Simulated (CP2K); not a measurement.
Runs of CP2K 2026.2 on HfGe. The structure is cubic, space group Pm-3m (No. 221). Conventional cell: a = 3.596 Å, b = 3.596 Å, c = 3.596 Å, α = 90.00°, β = 90.00°, γ = 90.00°. Hf (site symmetry m-3m) has 8 Ge at 3.11 Å as nearest neighbours. Around Ge (site symmetry m-3m) lie 8 Hf at 3.11 Å. The cell was built by a generator and needn't be a form met in nature.

| potentials or basis | ADDED_MOS | gap on the mesh (eV) | pressure (GPa) |
| --- | --- | --- | --- |
| POTENTIAL_UZH Hf GTH-PBE-q12, Ge GTH-PBE-q4; ccGRB-D basis | [13] | none | -15.8 |
| POTENTIAL_UZH Hf GTH-PBE-q12, Ge GTH-PBE-q4; TZVP-MOLOPT-PBE-GTH basis | [13] | none | (b) |
| POTENTIAL_UZH Hf GTH-PBE-q12, Ge GTH-PBE-q4; TZV2P-MOLOPT-PBE-GTH basis | [13] | none | -15.7 |
| GTH_POTENTIALS Hf GTH-PBE-q12, Ge GTH-PBE-q4; TZVP-MOLOPT-SR-GTH basis | [13] | none | -15.7 |
| GTH_POTENTIALS Hf GTH-PBE-q12, Ge GTH-PBE-q4; DZVP-MOLOPT-SR-GTH basis | [13] | none | -15.1 |
| GTH_POTENTIALS Hf GTH-PBE-q12, Ge GTH-PBE-q4; SZV-MOLOPT-SR-GTH basis | [6] | none | -22.3 |
| POTENTIAL_UZH Hf GTH-PBE-q12, Ge GTH-PBE-q4; DZVP-MOLOPT-PBE-GTH basis | [13] | none | (a) |

Alike in all rows: task atomic charges; level PBE; no spin polarisation; cell as given; k mesh 7 × 7 × 7; smearing fermi-dirac 0.05 eV.

Question: Estimate the missing entries.

Answer: (a) -15.4; (b) -15.5.

Caveats: the basis of atomic orbitals isn't converged, which shifts pressures, moduli and gaps; a minimal basis gives rough bond lengths, pressures and levels (some runs).

A k mesh can miss the band edges, and the runs leave out spin-orbit coupling on Ge, Hf.

A gap of «none» marks a metal or a gap under the smearing width.

Time and hardware: 7 timed runs behind this (inputs of 2 atoms) took 7.3 to 42 s of wall time each (median 23 s), on one thread of Intel Xeon Platinum 8375C (Ice Lake). Launch command: `OMP_NUM_THREADS=1 cp2k.psmp -i hfge_charges.inp -o hfge_charges.out`. The hosts were shared with other jobs.
